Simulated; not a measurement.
An input:

```yaml
crystal:
  lattice:
    - [-1.9117575668, 1.5704936988, 1.4016017813]
    - [1.5704936988, -1.9117575668, 1.4016017813]
    - [3.5361309705, 3.5361309705, -2.0266271806]
  atoms:
    - { symbol: Re, position: [0.9582650556, 0.0417349444, 0.0] }
    - { symbol: Re, position: [0.7917349444, 0.2082650556, 0.5] }
hamiltonian:
  xc: lda
  pseudopotentials:
    kind: paw
    paw:
      Re: "pseudopotentials/Re.paw"
basis:
  ecutwfc: 420
  fft_grid_basis: typed
kpoints:
  mp_grid: { grid: [17, 17, 8], shift: [0, 0, 0] }
magnetization:
  spin_polarized: false
scf:
  occupations: { method: fermi_dirac, width: 0.1 }
  lower_state_search: "off"
output:
  stress: true
```

Terminal output

```
Warning: the record states the generating functional pbe (its physics header spells it `PBE`), which answers neither for hamiltonian.xc's functional nor for the lda family's — results may be inconsistent (PPs are generated against a specific XC)
Engine: dft, x86_64-unknown-linux-gnu
Pseudopotentials: kind: paw
Pseudopotential: Re, paw, valence charge 15, recommended cutoff 420 eV (normal) 
Functional definition: SPW92
  exchange = slater_x
  correlation = pw_c
Crystal: 2 atoms, lattice volume = 32.109 Å³
Basis set: ecut = 420 eV, 615 PW (Γ)
Bands: 19, of which v1, the nominal top of the filled ones, is band 15 counted from 1 (14 counted from 0)
Symmetry: 4 space group operations
Space group: C2/c (ITA 15), of the structure as read, at distance tolerance 3.2e-5 Å
k-points: 621 of 2312
Non-local potential: Re, projectors of the file, l = 0: 3, l = 1: 2, l = 2: 2, l = 3: 1
PAW form: soft (Blöchl's): semilocal exchange-correlation on the pseudo side does not see the compensation charge
PAW frozen core: Re, regenerated for the run's functional, and the local potential with it (the file was generated under x = pbe(κ = 0.804, μ = 0.2195149727645171), c = pbe(β = 0.06672455060314922))
PAW one-centre angular grid: Re, 590 points (default); XC on 64 Gauss nodes
Initial density: superposition of atomic densities (neutral atoms: chi_scale 0, normalization atom), corrected by the library's trained network
Initial wavefunctions: pseudopotential atomic-orbital guess
Functional: x = slater, c = lda
SCF iter   1: F=—  HF=-21214.904999 eV  |F-HF|=—  |Δ(HF+E_count)|=         —  Δρ=9.01e-3  dr2=1.27e-2  ethr=1.77e-3  ⟨swp⟩=5.0  Hψ=50733  notcnv=0
SCF iter   2: F=—  HF=-21214.904733 eV  |F-HF|=—  |Δ(HF+E_count)|=   2.66e-4  Δρ=5.34e-3  dr2=4.59e-3  ethr=4.23e-5  ⟨swp⟩=1.5  Hψ=18423  notcnv=0
SCF iter   3: F=—  HF=-21214.904216 eV  |F-HF|=—  |Δ(HF+E_count)|=   5.17e-4  Δρ=3.06e-4  dr2=1.23e-5  ethr=1.53e-5  ⟨swp⟩=2.0  Hψ=15761  notcnv=0
SCF iter   4: F=—  HF=-21214.904211 eV  |F-HF|=—  |Δ(HF+E_count)|=   4.62e-6  Δρ=6.73e-5  dr2=9.50e-7  ethr=4.10e-8  ⟨swp⟩=2.1  Hψ=19448  notcnv=0
iter 5 did not close the SCF: its close was put off for the readings that it lacked (scf_convergence_deferred on its scf_iter line)
SCF iter   5: F=-21214.904211 eV  HF=-21214.904211 eV  |F-HF|=1.45e-8  |Δ(HF+E_count)|=   3.58e-7  Δρ=1.24e-5  dr2=2.59e-8  ethr=3.17e-9  ⟨swp⟩=3.0  Hψ=22656  notcnv=0
SCF iter   6: F=-21214.904211 eV  HF=-21214.904211 eV  |F-HF|=1.56e-10  |Δ(HF+E_count)|=   7.90e-9  Δρ=3.21e-6  dr2=8.80e-10  ethr=8.63e-11  ⟨swp⟩=2.0  Hψ=37706  notcnv=0
SCF 1 converged in 6 iterations: F = -21214.904211 eV  dr2 = 8.80e-10
SCF converged after 6 iterations
Free energy (F): -21214.904211 eV
Harris-Foulkes:  -21214.904211 eV  (|F-HF|=1.56e-10)
Internal energy: -21214.842959 eV  (E = F + TS)
E sigma→0 (E₀):  -21214.873585 eV
Entropy (-TS):   -0.061252 eV (-30.626 meV/atom)
Fermi energy:    21.290221 eV
--- Per-component energies (eV) ---
  E_band       = -220.081558
  E_kinetic    = 1073.546779
  E_local      = -1673.024859  (includes V_loc(G=0)·N_el)
  E_nonlocal   = 108.492371
  E_hartree    = 585.985373
  E_xc         = -798.249770
  E_vxc        = -604.994806  (∫ρ·V_xc dr)
  E_paw        = -16803.061268  (= ΣΔE_a)
  E_vpaw       = -296.071640  (= ΣTr[D̂ρ^β])
  E_aug_tail   = -0.000134  (compensation charges beyond the density's cutoff)
  E_ewald      = -3709.169602
  E_core_change = 0.638152  (= ΣΔE_core)
  E_smearing   = -0.061252  (= −TS)
  E_closure    = 0.000000  (closes the sum)
  Σ components = -21214.904211   (vs F -21214.904211, Δ=0.00e0)
--- Stress (GPa, compression-positive) ---
      -35.562245      -0.303982      -0.042123
       -0.303982     -35.562245      -0.042123
       -0.042123      -0.042123     -35.443724
  P = ⅓ Tr σ = -35.5227 GPa (-355.227 kbar)
```

The run behind this (2 atoms in its input) took 3.6 s of wall time on 2 threads of AMD EPYC 9R45 (Zen 5). The host was shared, so the time is rough. The program was a development build.
